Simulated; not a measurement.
ThCo: relax at fixed volume, PBE, starting moments under 0.1 μB (computed with an electronic-structure code, plane waves, PAW)

```cif
data_structure
_symmetry_space_group_name_H-M 'Cmcm'
_symmetry_Int_Tables_number 63
_cell_length_a 4.0209
_cell_length_b 10.6254
_cell_length_c 3.9621
_cell_angle_alpha 90.000
_cell_angle_beta 90.000
_cell_angle_gamma 90.000
_cell_volume 169.28
loop_
_atom_site_label
_atom_site_type_symbol
_atom_site_symmetry_multiplicity
_atom_site_Wyckoff_symbol
_atom_site_fract_x
_atom_site_fract_y
_atom_site_fract_z
_atom_site_occupancy
Th1 Th 4 c 0.00000 0.14525 0.75000 1
Co1 Co 4 c 0.00000 0.43600 0.75000 1
```

Launched as:

```bash
dft run input.yaml --threads 4 --pin off --max-ram 6144MiB --backend cpu --events-out ev --progress --plain --runs-dir out
```

The input:

```yaml
crystal:
  lattice:
    - [2.0104617146, -5.3127169746, 0.0]
    - [2.0104617146, 5.3127169746, 0.0]
    - [0.0, 0.0, 3.9620582551]
  atoms:
    - { symbol: Th, position: [0.85475, 0.14525, 0.25] }
    - { symbol: Th, position: [0.14525, 0.85475, 0.75] }
    - { symbol: Co, position: [0.564, 0.436, 0.25], spin: 0.05 }
    - { symbol: Co, position: [0.436, 0.564, 0.75], spin: 0.05 }
basis:
  ecutwfc: 420
  ecutrho_ratio: 4
kpoints:
  mp_grid: { grid: [8, 8, 8] }
hamiltonian:
  xc: pbe
scf:
  occupations: { method: gaussian, width: 0.05 }
  lower_state_search: "off"
output:
  forces: true
  stress: true
  eigenvalues: true
  populations: true
magnetization:
  spin_polarized: true
relax:
  f_tol: 0.015
  max_steps: 40
  cell: { stress_tol: 0.15, fix: [volume] }
checkpoint:
  read: start.run
  write: ck
  compress: false
  write_wavefunctions: false
  write_every: 100000
```

start.run holds the converged state of an earlier run of the same cell (PBE, ferromagnetic start, 8×8×8 mesh).

Output (shortened):

```
Th: projections on atomic orbitals take those of the free atom [Xe 4f14 5d10] 5f0 6s2 6p6 6d2 7s2, of charge +0.00 (hamiltonian.pseudopotentials.projection_atoms); the dataset's partial waves leave at most 9.8e-5 of an orbital's norm unspanned inside its sphere
Engine: dft, x86_64-unknown-linux-gnu
Crystal: 4 atoms, lattice volume = 84.638 Å³
Basis set: ecut = 420 eV, 1659 PW (Γ), exchange–correlation on 80×80×54 points (8 copies of the dense FFT grid, shifted against one another)
Symmetry: 8 space group operations
Space group: Cmcm (ITA 63), of the structure as read, at distance tolerance 4.4e-5 Å
Magnetic group: BNS 63.457 (UNI 555), of the structure as read, at distance tolerance 4.4e-5 Å
k-points: 105 of 512
[…]
Entropy (-TS):   -0.002888 eV (-0.722 meV/atom)
Fermi energy:    16.573492 eV
--- Forces (eV/Å), atoms counted from 1 ---
  atom   1  Th     0.00000000    -0.00092123     0.00000000
  atom   2  Th     0.00000000     0.00092123    -0.00000000
  atom   3  Co     0.00000000     0.00782816    -0.00000000
  atom   4  Co     0.00000000    -0.00782816     0.00000000
--- Stress (GPa, compression-positive) ---
       -2.120052      -0.000000       0.000000
       -0.000000      -2.122511      -0.000000
        0.000000      -0.000000      -2.124592
  P = ⅓ Tr σ = -2.1224 GPa (-21.224 kbar)
--- Relaxed structure (8 steps of the walk, 7 accepted, 1 SCFs on fresh bases) ---
  F+E_penalty+E_count = -36720.99206928 eV   max|allowed force component| = 7.828e-3 eV/Å   (the final SCF, on the basis selected at the relaxed cell)
  cell:  # Å, volume = 84.6376 Å³
    - [1.8745274205117506, -5.64776113674159, 6.876656315522095e-18]
    - [1.8745274205117506, 5.64776113674159, 6.8766563155220965e-18]
    - [1.3551968050195204e-17, 6.951847241376525e-34, 3.997286032098305]
  atoms:
    - { symbol: Th, position: [0.8667452116726764, 0.13325478832732368, 0.24999999999999997] }
    - { symbol: Th, position: [0.13325478832732368, 0.8667452116726764, 0.7499999999999999] }
    - { symbol: Co, position: [0.5920495045760361, 0.4079504954239639, 0.24999999999999997] }
    - { symbol: Co, position: [0.4079504954239639, 0.5920495045760361, 0.7499999999999999] }
--- Löwdin populations: 4 sites ---
  site symbol       q [e]    m [muB]
     0     Th     12.2361    -0.0000
     1     Th     12.2361    -0.0000
     2     Co     16.6457     0.0000
     3     Co     16.6457     0.0000
  spilling = 0.004073 (of n_electrons = 58.000000)
```

In short: gap on the mesh zero (metallic on this mesh); pressure -2.1 GPa; final cell a = 5.951 Å, b = 5.951 Å, c = 3.997 Å, α = 90.00°, β = 90.00°, γ = 143.28°.

Time: 2 min on 4 threads of Intel(R) Xeon(R) Platinum 8375C CPU @ 2.90GHz (Ice Lake) (shared host), peak memory 0.84 GiB, from a saved state.

Caveats: spin–orbit coupling is left out; starting moments were lost; the cell was built from a structure type's sites at the measured volume; the run went on from an earlier run's state, and no lower one was sought.
